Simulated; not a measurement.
The guess for RbLaSn3 was made by a generator: species swapped into a database cell of CsTlCl3 (Cm, No. 8), with Rb on the Cs sites, La on the Tl sites and Sn on the Cl sites. The dimensions are guesses.

```cif
data_structure
_symmetry_space_group_name_H-M 'Cm'
_symmetry_Int_Tables_number 8
_cell_length_a 7.6894
_cell_length_b 7.6890
_cell_length_c 5.4371
_cell_angle_alpha 90.000
_cell_angle_beta 90.016
_cell_angle_gamma 90.000
_cell_volume 321.46
loop_
_atom_site_label
_atom_site_type_symbol
_atom_site_symmetry_multiplicity
_atom_site_Wyckoff_symbol
_atom_site_fract_x
_atom_site_fract_y
_atom_site_fract_z
_atom_site_occupancy
Rb1 Rb 2 a 0.99811 0.00000 0.00550 1
La1 La 2 a 0.49798 0.00000 0.51334 1
Sn1 Sn 4 b 0.74682 0.74769 0.51506 1
Sn2 Sn 2 a 0.50253 0.00000 0.01362 1
```

Computed with an electronic-structure code, DFT PBE, scalar-relativistic, plane waves, PAW. Cutoff 420 eV, Gaussian smearing, Γ-centred meshes. Cell and atoms relax first on a coarse mesh, the cell is then made exact in the group found at 0.06 to 0.08 Å, and last on a converged mesh; the steps can't lower the symmetry of their start. No spin polarisation.

A guess keeps its type if space group and coordination stay and the shape of the cell changes little (axis ratios within about 15 %, angles within 6°); the volume may change.

Question: Does this structure survive the relaxation?

Answer: It doesn't keep its type. The symmetry stays Cm (No. 8). The volume per atom grows by 21.0 %, from 32.1 to 38.9 Å³. The shortest distance goes from 2.71 Å (La–Sn) to 2.89 Å (Sn–Sn). Counting neighbours within 15 % of an atom's shortest distance, the start has La 6, Rb 12, Sn 2 and the end La 4, Rb 6, Sn 2/3. In detail, at the end around Rb lie 2 Sn at 3.43–3.53 Å, 4 Sn at 3.80–3.83 Å and 3 La at 4.19–4.26 Å; around La lie 2 Sn at 3.17 Å, 4 Sn at 3.43–3.67 Å, 2 Sn at 3.91 Å and 3 Rb at 4.19–4.26 Å; around Sn on a site of symmetry 1 lie 2 Sn at 2.89–2.94 Å, 1 La at 3.17 Å, 1 La at 3.67 Å, 2 Sn at 3.71 Å and 2 Rb at 3.80–3.83 Å; 1 more site not described.

```cif
data_structure
_symmetry_space_group_name_H-M 'P 1'
_symmetry_Int_Tables_number 1
_cell_length_a 5.5885
_cell_length_b 5.5885
_cell_length_c 6.7334
_cell_angle_alpha 99.479
_cell_angle_beta 99.479
_cell_angle_gamma 105.920
_cell_volume 194.52
loop_
_atom_site_label
_atom_site_type_symbol
_atom_site_fract_x
_atom_site_fract_y
_atom_site_fract_z
_atom_site_occupancy
Rb1 Rb 0.01917 0.01917 0.01915 1
La1 La 0.62064 0.62064 0.41331 1
Sn1 Sn 0.34326 0.01916 0.56089 1
Sn2 Sn 0.49002 0.49002 0.88318 1
Sn3 Sn 0.01916 0.34326 0.56089 1
```

The zero of energy is the elements' standard structures at the same level; no fitted shifts are applied. The references include grey tin.

Question: At what energy does it end?

Answer: −0.18 eV/atom.

The last run used a 6×6×6 mesh for its 5-atom cell and Gaussian smearing of 0.10 eV. A structure relaxed within its symmetry needn't be a true minimum. Another cell of the same search, in Pmmm, lies 160 meV/atom lower, so this cell isn't the stable form at this level.

In counts of neighbours, a slash parts the counts of unlike sites.

Time and hardware: 3 of the runs behind this (PBE cell relaxation; inputs of 5 atoms) took 6 to 7.4 min of wall time each, on 1 to 4 threads of Intel Xeon at 2.5 GHz (Skylake/Cascade Lake). Launch command of the longest: `dft run input.yaml --threads 4 --pin off --max-ram 10240MiB --backend cpu --events-out ev --progress --plain --runs-dir out`. The hosts were shared with other jobs. The program was a development build.
